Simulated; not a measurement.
# Dielectric response of GaN (10-10) films, part 2 of 3

How well do thin wurtzite GaN (10-10) films screen a perpendicular field?

Plane-wave DFT, PBE, built-in PAW (the session's first sound run).

So far, ionisation energy, upper face (eV): step 2 (relaxing the film, 12 atoms, units 3) 5.67; step 3 (single point on the relaxed film, 12 atoms, units 3) 5.67; step 10 (relaxation, 16 atoms, units 4) 5.66; step 11 (the relaxed film, single point, 16 atoms, units 4) 5.66.

**13. Atoms held, 16 atoms, units 4, field -0.1 V/Å**

The input, input.yaml:

```yaml
crystal:
  lattice:
    - [3.19, 0.0, 0.0]
    - [0.0, 5.19, 0.0]
    - [0.0, 0.0, 27.2087367936]
  atoms:
    - { symbol: Ga, position: [0.0, 0.0281744359, 0.3381947863] }
    - { symbol: "N", position: [0.0, 0.3758063807, 0.3279503933] }
    - { symbol: Ga, position: [0.5, 0.4925524587, 0.3587090461] }
    - { symbol: "N", position: [0.5, 0.8693529592, 0.3623101528] }
    - { symbol: Ga, position: [0.5, -0.0006261852, 0.4330571894] }
    - { symbol: "N", position: [0.5, 0.3751817203, 0.4307641473] }
    - { symbol: Ga, position: [0.0, 0.4943657169, 0.4646753245] }
    - { symbol: "N", position: [0.0, 0.8731925197, 0.4660525027] }
    - { symbol: Ga, position: [0.0, -0.005634283, 0.5353246755] }
    - { symbol: "N", position: [0.0, 0.3731925194, 0.5339474975] }
    - { symbol: Ga, position: [0.5, 0.4993738141, 0.5669428105] }
    - { symbol: "N", position: [0.5, 0.8751817196, 0.5692358528] }
    - { symbol: Ga, position: [0.5, -0.0074475439, 0.6412909538] }
    - { symbol: "N", position: [0.5, 0.3693529565, 0.6376898473] }
    - { symbol: Ga, position: [0.0, 0.5281744333, 0.6618052135] }
    - { symbol: "N", position: [0.0, 0.8758063776, 0.6720496065] }
kpoints:
  mp_grid: { grid: [8, 6, 1] }
hamiltonian:
  xc: pbe
scf:
  occupations: { method: fixed }
  convergence: { dr2_threshold: 1.0e-10 }
efield:
  axis: 3
  dipole_correction: true
  ramp_position: 0.9529
  ramp_width: 0.0942
  amplitude: -0.1
output:
  write_potential: true
  write_density: true
  volumetric_format: npy
```

Command:

```
$ dft run input.yaml --threads 4 --pin off --max-ram 8192MiB --backend cpu --events-out ev --progress --plain --runs-dir out
```

It took 37 s on 4 threads of Arm Neoverse V2, shared host; peak memory 1.6 GiB.

The dipole is -0.0907 e·Å, and the gap on the mesh 1.458 eV.

**14. Response with the atoms held, 16 atoms, units 4**

This step: plane-wave DFT, PBE, built-in PAW; response to a field along the normal, atoms held.

Local field over the applied field, running mean. From the potentials at -0.1 and 0.1 V/Å; running mean over 2.763 Å, taken twice. The local field over applied field by z:

| z (Å) | local field over applied field |
| --- | --- |
| 4.0 | 0.995 |
| 4.5 | 0.995 |
| 5.0 | 0.986 |
| 5.5 | 0.967 |
| 6.0 | 0.928 |
| 6.5 | 0.863 |
| 7.0 | 0.769 |
| 7.5 | 0.652 |
| 8.0 | 0.523 |
| 8.5 | 0.398 |
| 9.0 | 0.294 |
| 9.5 | 0.219 |
| 10.0 | 0.174 |
| 10.5 | 0.153 |
| 11.0 | 0.148 |
| 11.5 | 0.150 |
| 12.0 | 0.153 |
| 12.5 | 0.155 |
| 13.0 | 0.156 |
| 13.5 | 0.156 |
| 14.0 | 0.156 |
| 14.5 | 0.155 |
| 15.0 | 0.153 |
| 15.5 | 0.151 |
| 16.0 | 0.149 |
| 16.5 | 0.150 |
| 17.0 | 0.163 |
| 17.5 | 0.197 |
| 18.0 | 0.259 |
| 18.5 | 0.352 |
| 19.0 | 0.469 |
| 19.5 | 0.599 |
| 20.0 | 0.723 |
| 20.5 | 0.827 |
| 21.0 | 0.904 |
| 21.5 | 0.954 |
| 22.0 | 0.980 |
| 22.5 | 0.992 |
| 23.0 | 0.997 |

The induced dipole is that of a conductor 9.92 Å thick.

**15. Relaxing the film, 24 atoms, units 6**

This step: plane-wave DFT, PBE, built-in PAW.

System of this step: GaN (10-10), 6 units. The cell holds 24 atoms: 12 Ga and 12 N. Cell: a = 3.190 Å, b = 5.190 Å, c = 32.734 Å, α = 90.0°, β = 90.0°, γ = 90.0°. It derives from GaN (wurtzite GaN). Vacuum lies along c.

The input, input.yaml:

```yaml
crystal:
  lattice:
    - [3.19, 0.0, 0.0]
    - [0.0, 5.19, 0.0]
    - [0.0, 0.0, 32.7339788697]
  atoms:
    - { symbol: Ga, position: [0.0, 0.0, 0.2749436613] }
    - { symbol: "N", position: [0.0, 0.377, 0.2749436613] }
    - { symbol: Ga, position: [0.5, 0.5, 0.3030757037] }
    - { symbol: "N", position: [0.5, 0.877, 0.3030757037] }
    - { symbol: Ga, position: [0.5, 0.0, 0.3593397883] }
    - { symbol: "N", position: [0.5, 0.377, 0.3593397883] }
    - { symbol: Ga, position: [0.0, 0.5, 0.3874718307] }
    - { symbol: "N", position: [0.0, 0.877, 0.3874718307] }
    - { symbol: Ga, position: [0.0, 0.0, 0.4437359153] }
    - { symbol: "N", position: [0.0, 0.377, 0.4437359153] }
    - { symbol: Ga, position: [0.5, 0.5, 0.4718679577] }
    - { symbol: "N", position: [0.5, 0.877, 0.4718679577] }
    - { symbol: Ga, position: [0.5, 0.0, 0.5281320423] }
    - { symbol: "N", position: [0.5, 0.377, 0.5281320423] }
    - { symbol: Ga, position: [0.0, 0.5, 0.5562640847] }
    - { symbol: "N", position: [0.0, 0.877, 0.5562640847] }
    - { symbol: Ga, position: [0.0, 0.0, 0.6125281693] }
    - { symbol: "N", position: [0.0, 0.377, 0.6125281693] }
    - { symbol: Ga, position: [0.5, 0.5, 0.6406602117] }
    - { symbol: "N", position: [0.5, 0.877, 0.6406602117] }
    - { symbol: Ga, position: [0.5, 0.0, 0.6969242963] }
    - { symbol: "N", position: [0.5, 0.377, 0.6969242963] }
    - { symbol: Ga, position: [0.0, 0.5, 0.7250563387] }
    - { symbol: "N", position: [0.0, 0.877, 0.7250563387] }
kpoints:
  mp_grid: { grid: [8, 6, 1] }
hamiltonian:
  xc: pbe
scf:
  occupations: { method: fixed }
  convergence: { dr2_threshold: 1.0e-09 }
efield:
  axis: 3
  dipole_correction: true
  ramp_position: 0.97
  ramp_width: 0.06
relax:
  f_tol: 0.003
  max_steps: 100
output:
  write_potential: true
  write_density: true
  volumetric_format: npy
```

Elapsed: 5.1 min, on 4 threads; peak memory 2.2 GiB; 20 min of CPU time.

Relaxation path:

| step | energy less that of the first step (eV) | largest force component (eV/Å) |
| --- | --- | --- |
| 1 | 0.0000 | 2.0442 |
| 2 | -0.7180 | 0.9947 |
| 3 | -0.9323 | 0.4105 |
| 4 | -0.9570 | 0.0928 |
| 5 | -0.9603 | 0.0372 |
| 6 | -0.9603 | 0.0203 |
| 7 | -0.9604 | 0.0010 |

Forces are held to the 2 operations that the run works with; a distortion that breaks them can't arise in this run.

The atoms that moved most (Å):

| atom | dx | dy | dz | length |
| --- | --- | --- | --- | --- |
| Ga23 | 0.000 | 0.153 | -0.160 | 0.221 |
| Ga1 | 0.000 | 0.153 | 0.160 | 0.221 |
| Ga3 | 0.000 | -0.033 | -0.198 | 0.201 |
| Ga21 | 0.000 | -0.033 | 0.198 | 0.201 |
| N2 | 0.000 | 0.001 | -0.117 | 0.117 |
| N24 | 0.000 | 0.001 | 0.117 | 0.117 |
| N4 | 0.000 | -0.033 | -0.103 | 0.109 |
| N22 | 0.000 | -0.033 | 0.103 | 0.109 |

Final coordinates:

```xyz
24
Lattice="3.1900 0.0000 0.0000 0.0000 5.1900 0.0000 0.0000 0.0000 32.7340" Properties=species:S:1:pos:R:3
Ga    0.0000    0.1529    9.1596
N     0.0000    1.9572    8.8828
Ga    1.5950    2.5616    9.7226
N     1.5950    4.5182    9.8176
Ga    1.5950    0.0051   11.7381
N     1.5950    1.9548   11.6807
Ga    0.0000    2.5680   12.6127
N     0.0000    4.5372   12.6395
Ga    0.0000   -0.0120   14.5062
N     0.0000    1.9479   14.4895
Ga    1.5950    2.5779   15.4294
N     1.5950    4.5410   15.4413
Ga    1.5950   -0.0171   17.3046
N     1.5950    1.9460   17.2927
Ga    0.0000    2.5830   18.2278
N     0.0000    4.5429   18.2445
Ga    0.0000   -0.0270   20.1213
N     0.0000    1.9422   20.0945
Ga    1.5950    2.6001   20.9959
N     1.5950    4.5498   21.0532
Ga    1.5950   -0.0334   23.0114
N     1.5950    1.9232   22.9164
Ga    0.0000    2.7479   23.5744
N     0.0000    4.5522   23.8511
```

Running mean over 2.763 Å of the planar mean; the ramp of the sawtooth is left out. Electron's electrostatic potential energy less the highest filled level against z:

z (Å), electron's electrostatic potential energy less the highest filled level (eV) and a bar from the least value:
```
      3.5       5.68 ##############################
      4.0       5.68 ##############################
      4.5       5.68 ##############################
      5.0       5.68 ##############################
      5.5       5.67 ##############################
      6.0       5.65 ##############################
      6.5       5.54 ##############################
      7.0       5.06 ############################
      7.5       3.38 #######################
      8.0       0.87 ################
      8.5      -1.78 ########
      9.0      -3.63 ###
      9.5      -4.32 #
     10.0      -4.62 
     10.5      -4.62 
     11.0      -4.43 #
     11.5      -4.27 #
     12.0      -4.40 #
     12.5      -4.45 #
     13.0      -4.39 #
     13.5      -4.36 #
     14.0      -4.33 #
     14.5      -4.39 #
     15.0      -4.45 #
     15.5      -4.40 #
     16.0      -4.34 #
     16.5      -4.34 #
     17.0      -4.36 #
     17.5      -4.44 #
     18.0      -4.43 #
     18.5      -4.35 #
     19.0      -4.35 #
     19.5      -4.37 #
     20.0      -4.42 #
     20.5      -4.44 #
     21.0      -4.32 #
     21.5      -4.32 #
     22.0      -4.55 
     22.5      -4.65 
     23.0      -4.50 
     23.5      -4.04 ##
     24.0      -2.82 #####
     24.5      -0.39 ############
     25.0       2.25 ####################
     25.5       4.43 ##########################
     26.0       5.40 #############################
     26.5       5.61 ##############################
     27.0       5.66 ##############################
     27.5       5.68 ##############################
     28.0       5.68 ##############################
     28.5       5.68 ##############################
     29.0       5.68 ##############################
     29.5       5.68 ##############################
```

The relaxation took 7 steps and lowered the energy by 0.96 eV; the largest force on the free atoms ends at 1.0e-3 eV/Å.

The gap is 1.53 eV, with the valence edge 5.68 eV and the conduction edge 4.15 eV under the upper vacuum level.

**16. Comparing the runs**

Times are for 4 threads of Arm Neoverse V2, shared host. The runs compared:

| no. | units | gap by band count (eV) | ionisation energy, upper face (eV) | electron affinity, upper face (eV) | time | memory (GiB) |
| --- | --- | --- | --- | --- | --- | --- |
| 1 | 3 | 1.513 | 5.672 | 4.159 | 79 s | 1.2 |
| 2 | 4 | 1.481 | 5.663 | 4.182 | 2.2 min | 1.4 |
| 3 | 6 | 1.528 | 5.682 | 4.154 | 5.1 min | 2.2 |

The valence density, planar mean (3) oscillates, so the rows of the table below give means over windows of 1 Å about each position, cut where the curve ends. Its maxima inside the range that stand out by 2 % of the span (Å: e/Å³): 9.2: 1.57, 9.8: 1.57, 11.8: 1.47, 12.6: 1.47, 14.7: 1.57, 15.2: 1.57. Its minima: 9.5: 1.47, 10.9: 0.178, 12.2: 0.936, 13.6: 0.178, 14.9: 1.47.

The runs together. The valence density, planar mean by z; means over each step:

| z (Å) | 3 (e/Å³) | 4 (e/Å³) | 6 (e/Å³) |
| --- | --- | --- | --- |
| 5 | 1.8e-5 | 2.0e-5 | 2.2e-5 |
| 6 | 2.7e-4 | 3.0e-4 | 3.3e-4 |
| 7 | 0.00468 | 0.00507 | 0.00577 |
| 8 | 0.0951 | 0.103 | 0.115 |
| 9 | 1.02 | 1.04 | 1.08 |
| 10 | 0.992 | 0.972 | 0.918 |
| 11 | 0.299 | 0.326 | 0.356 |
| 12 | 1.16 | 1.13 | 1.13 |
| 13 | 0.754 | 0.760 | 0.725 |
| 14 | 0.423 | 0.519 | 0.581 |
| 15 | 1.43 | 1.18 | 1.13 |
| 16 | 0.325 | 0.508 | 0.505 |
| 17 | 0.0178 | 0.701 | 0.798 |
| 18 | 9.5e-4 | 1.26 | 1.09 |
| 19 | 5.9e-5 | 0.184 | 0.333 |
| 20 | 4.0e-6 | 0.00936 | 0.954 |
| 21 | 0 | 5.3e-4 | 1.02 |
| 22 | 0 | 3.4e-5 | 0.261 |
| 23 | 0 | 2.2e-6 | 1.22 |
| 24 | 0 | 0 | 0.882 |

**17. The relaxed film, single point, 24 atoms, units 6**

The input, input.yaml:

```yaml
crystal:
  lattice:
    - [3.19, 0.0, 0.0]
    - [0.0, 5.19, 0.0]
    - [0.0, 0.0, 32.7339788697]
  atoms:
    - { symbol: Ga, position: [0.0, 0.0294636364, 0.2798187716] }
    - { symbol: "N", position: [0.0, 0.3771084318, 0.2713645363] }
    - { symbol: Ga, position: [0.5, 0.4935717492, 0.29701926] }
    - { symbol: "N", position: [0.5, 0.8705571767, 0.2999210351] }
    - { symbol: Ga, position: [0.5, 0.0009777671, 0.3585900134] }
    - { symbol: "N", position: [0.5, 0.3766424318, 0.3568382633] }
    - { symbol: Ga, position: [0.0, 0.49480698, 0.3853078973] }
    - { symbol: "N", position: [0.0, 0.8742127414, 0.3861281368] }
    - { symbol: Ga, position: [0.0, -0.0023057334, 0.443154445] }
    - { symbol: "N", position: [0.0, 0.3753116306, 0.4426444104] }
    - { symbol: Ga, position: [0.5, 0.4967085965, 0.4713561736] }
    - { symbol: "N", position: [0.5, 0.8749445606, 0.4717196448] }
    - { symbol: Ga, position: [0.5, -0.0032914021, 0.5286438275] }
    - { symbol: "N", position: [0.5, 0.374944562, 0.5282803565] }
    - { symbol: Ga, position: [0.0, 0.4976942703, 0.556845556] }
    - { symbol: "N", position: [0.0, 0.875311634, 0.5573555908] }
    - { symbol: Ga, position: [0.0, -0.0051930114, 0.6146921037] }
    - { symbol: "N", position: [0.0, 0.3742127484, 0.613871863] }
    - { symbol: Ga, position: [0.5, 0.5009777758, 0.641409986] }
    - { symbol: "N", position: [0.5, 0.8766424381, 0.643161736] }
    - { symbol: Ga, position: [0.5, -0.006428245, 0.7029807391] }
    - { symbol: "N", position: [0.5, 0.3705571819, 0.7000789631] }
    - { symbol: Ga, position: [0.0, 0.5294636405, 0.7201812281] }
    - { symbol: "N", position: [0.0, 0.8771084386, 0.7286354625] }
kpoints:
  mp_grid: { grid: [8, 6, 1] }
hamiltonian:
  xc: pbe
scf:
  occupations: { method: fixed }
  convergence: { dr2_threshold: 1.0e-09 }
efield:
  axis: 3
  dipole_correction: true
  ramp_position: 0.97
  ramp_width: 0.06
output:
  eigenvalues: true
  dos: { projected: true, e_range: [-7, 7] }
  write_potential: true
  write_density: true
  volumetric_format: npy
checkpoint:
  write: end6.run
  compress: false
  write_wavefunctions: false
```

Wall time 71 s (4 threads); peak memory 2.6 GiB.

Running mean over 2.763 Å of the planar mean; the ramp of the sawtooth is left out. Electron's electrostatic potential energy less the highest filled level against z:

| z (Å) | electron's electrostatic potential energy less the highest filled level (eV) |
| --- | --- |
| 4 | 5.68 |
| 5 | 5.68 |
| 6 | 5.65 |
| 7 | 5.06 |
| 8 | 0.868 |
| 9 | -3.63 |
| 10 | -4.62 |
| 11 | -4.43 |
| 12 | -4.40 |
| 13 | -4.39 |
| 14 | -4.33 |
| 15 | -4.45 |
| 16 | -4.34 |
| 17 | -4.36 |
| 18 | -4.43 |
| 19 | -4.35 |
| 20 | -4.42 |
| 21 | -4.32 |
| 22 | -4.55 |
| 23 | -4.50 |
| 24 | -2.82 |
| 25 | 2.25 |
| 26 | 5.40 |
| 27 | 5.66 |
| 28 | 5.68 |
| 29 | 5.68 |

The gap is 1.53 eV, with the valence edge 5.68 eV and the conduction edge 4.15 eV under the upper vacuum level.

**18. Atoms held, 24 atoms, units 6, field 0.1 V/Å**

input.yaml, as its differences from that of step 17:

```diff
@@ -36,3 +36,3 @@
   occupations: { method: fixed }
-  convergence: { dr2_threshold: 1.0e-09 }
+  convergence: { dr2_threshold: 1.0e-10 }
 efield:
@@ -40,7 +40,6 @@
   dipole_correction: true
-  ramp_position: 0.97
-  ramp_width: 0.06
+  ramp_position: 0.9621
+  ramp_width: 0.0757
+  amplitude: 0.1
 output:
-  eigenvalues: true
-  dos: { projected: true, e_range: [-7, 7] }
   write_potential: true
@@ -48,5 +47 @@
   volumetric_format: npy
-checkpoint:
-  write: end6.run
-  compress: false
-  write_wavefunctions: false
```

The job ended after 81 s (4 threads; peak memory 2.6 GiB; 5.4 min of CPU time).

The dipole is 0.133 e·Å, and the gap on the mesh 1.433 eV.

**19. Atoms held, 24 atoms, units 6, field -0.1 V/Å**

input.yaml, as its differences from that of step 18:

```diff
@@ -42,3 +42,3 @@
   ramp_width: 0.0757
-  amplitude: 0.1
+  amplitude: -0.1
 output:
```

Elapsed: 82 s, on 4 threads; peak memory 2.6 GiB.

The dipole is -0.133 e·Å, and the gap on the mesh 1.433 eV.

**20. Response with the atoms held, 24 atoms, units 6**

This step: plane-wave DFT, PBE, built-in PAW; response to a field along the normal, atoms held.

Local field over the applied field, running mean. From the potentials at -0.1 and 0.1 V/Å; running mean over 2.763 Å, taken twice. Table of local field over applied field by z:

| z (Å) | local field over applied field |
| --- | --- |
| 4 | 0.995 |
| 5 | 0.985 |
| 6 | 0.924 |
| 7 | 0.761 |
| 8 | 0.512 |
| 9 | 0.287 |
| 10 | 0.173 |
| 11 | 0.151 |
| 12 | 0.156 |
| 13 | 0.161 |
| 14 | 0.164 |
| 15 | 0.165 |
| 16 | 0.166 |
| 17 | 0.166 |
| 18 | 0.165 |
| 19 | 0.163 |
| 20 | 0.160 |
| 21 | 0.154 |
| 22 | 0.151 |
| 23 | 0.192 |
| 24 | 0.338 |
| 25 | 0.582 |
| 26 | 0.815 |
| 27 | 0.948 |
| 28 | 0.991 |

The induced dipole is that of a conductor 14.57 Å thick.

**21. Field on, atoms free, 24 atoms, units 6, field 0.05 V/Å**

This step: plane-wave DFT, PBE, built-in PAW.

The same pair of relaxations in the field for this thickness.

input.yaml, as its differences from that of step 19:

```diff
@@ -40,5 +40,8 @@
   dipole_correction: true
-  ramp_position: 0.9621
-  ramp_width: 0.0757
-  amplitude: -0.1
+  ramp_position: 0.97
+  ramp_width: 0.06
+  amplitude: 0.05
+relax:
+  f_tol: 0.0006
+  max_steps: 70
 output:
```

Elapsed: 3 min, on 4 threads; peak memory 2.1 GiB; 12 min of CPU time.

Hardly anything moved in the relaxation; the energy changed by under 0.2 meV an atom.

The relaxation took 4 steps and lowered the energy by 1.5e-4 eV; the largest force on the free atoms ends at 4.2e-4 eV/Å.

The dipole is 0.0728 e·Å, and the gap on the mesh 1.516 eV.

**22. Field on, atoms free, 24 atoms, units 6, field -0.05 V/Å**

input.yaml, as its differences from that of step 21:

```diff
@@ -42,3 +42,3 @@
   ramp_width: 0.06
-  amplitude: 0.05
+  amplitude: -0.05
 relax:
```

Wall time 3.3 min (4 threads); peak memory 2.1 GiB.

Hardly anything moved in the relaxation; the energy changed by under 0.2 meV an atom.

The relaxation took 4 steps and lowered the energy by 1.5e-4 eV; the largest force on the free atoms ends at 4.5e-4 eV/Å.

The dipole is -0.0728 e·Å, and the gap on the mesh 1.516 eV.

**23. Response with the atoms relaxed, 24 atoms, units 6**

This step: plane-wave DFT, PBE, built-in PAW; response to a field along the normal, atoms relaxed.

Numbers from this step:

```yaml
equivalent_conductor_thickness_p_eps_0ae: 15.92 Å
inner_field_over_outer_field: 0.09339
local_eps_in_the_middle: 10.71
```

Local field over the applied field, running mean. From the potentials at -0.05 and 0.05 V/Å; running mean over 2.763 Å, taken twice. Table of local field over applied field by z:

| z (Å) | local field over applied field |
| --- | --- |
| 4.0 | 0.998 |
| 4.5 | 0.995 |
| 5.0 | 0.986 |
| 5.5 | 0.963 |
| 6.0 | 0.911 |
| 6.5 | 0.844 |
| 7.0 | 0.742 |
| 7.5 | 0.600 |
| 8.0 | 0.453 |
| 8.5 | 0.326 |
| 9.0 | 0.218 |
| 9.5 | 0.121 |
| 10.0 | 0.0845 |
| 10.5 | 0.0773 |
| 11.0 | 0.0734 |
| 11.5 | 0.0748 |
| 12.0 | 0.0840 |
| 12.5 | 0.0926 |
| 13.0 | 0.0915 |
| 13.5 | 0.0919 |
| 14.0 | 0.0918 |
| 14.5 | 0.0925 |
| 15.0 | 0.0939 |
| 15.5 | 0.0934 |
| 16.0 | 0.0930 |
| 16.5 | 0.0933 |
| 17.0 | 0.0931 |
| 17.5 | 0.0940 |
| 18.0 | 0.0934 |
| 18.5 | 0.0922 |
| 19.0 | 0.0921 |
| 19.5 | 0.0917 |
| 20.0 | 0.0928 |
| 20.5 | 0.0894 |
| 21.0 | 0.0785 |
| 21.5 | 0.0733 |
| 22.0 | 0.0754 |
| 22.5 | 0.0803 |
| 23.0 | 0.0959 |
| 23.5 | 0.167 |
| 24.0 | 0.275 |
| 24.5 | 0.390 |
| 25.0 | 0.531 |
| 25.5 | 0.678 |
| 26.0 | 0.804 |
| 26.5 | 0.882 |
| 27.0 | 0.942 |
| 27.5 | 0.978 |
| 28.0 | 0.992 |
| 28.5 | 0.997 |

The induced dipole is that of a conductor 15.92 Å thick.

**24. Electronic ε from the series**

This step: plane-wave DFT, PBE, built-in PAW; permittivity from the thickness series, atoms held.

Each added layer adds t(1 − 1/ε) to the dipole term, so the slope against thickness gives ε without a choice of where the film ends.

This step gave:

* slope: 0.8316
* intercept of the fit: 2.127 Å
* ε of the interior: 5.939

Equivalent conductor thickness against distance between the outer atoms:

| distance between the outer atoms (Å) | equivalent conductor thickness (Å) |
| --- | --- |
| 6.56 | 7.58 |
| 9.36 | 9.92 |
| 14.97 | 14.6 |

By hand, from the thinnest and the thickest film: slope = (14.573 − 7.580) / (14.968 − 6.562) = 0.832, so ε = 1/(1 − 0.832) = 5.95.

**25. Static ε from the series**

This step: plane-wave DFT, PBE, built-in PAW; permittivity from the thickness series, atoms relaxed.

The same fit for the relaxed films. The nearer its slope lies to 1, the more ε hangs on small errors.

This step gave:

```
slope                : 0.9102
intercept of the fit : 2.297 Å
ε of the interior    : 11.13
```

The equivalent conductor thickness by distance between the outer atoms:

| distance between the outer atoms (Å) | equivalent conductor thickness (Å) |
| --- | --- |
| 6.56 | 8.27 |
| 14.97 | 15.9 |

By hand, from the thinnest and the thickest film: slope = (15.921 − 8.269) / (14.968 − 6.562) = 0.910, so ε = 1/(1 − 0.910) = 11.1. One nm of such a film has the capacitance of 3.9/11.1 = 0.35 nm of SiO₂ (its equivalent oxide thickness).

(Part 2 of 3 ends here.)

[Logs are printed without paths, hosts, clocks, repeated set-up lines and the standing remarks that a program may print on its own settings, such as how far it seeks lower states.]

[Hosts, paths, dates, database ids (printed as entryN), source tags and the programs' standing remarks are cut or masked in the printed files.]

[Maps of the electrostatic potential energy from the program leave out the sawtooth potential of an applied field or a dipole correction, so their vacuum need not be flat; planar profiles and work functions include it.]
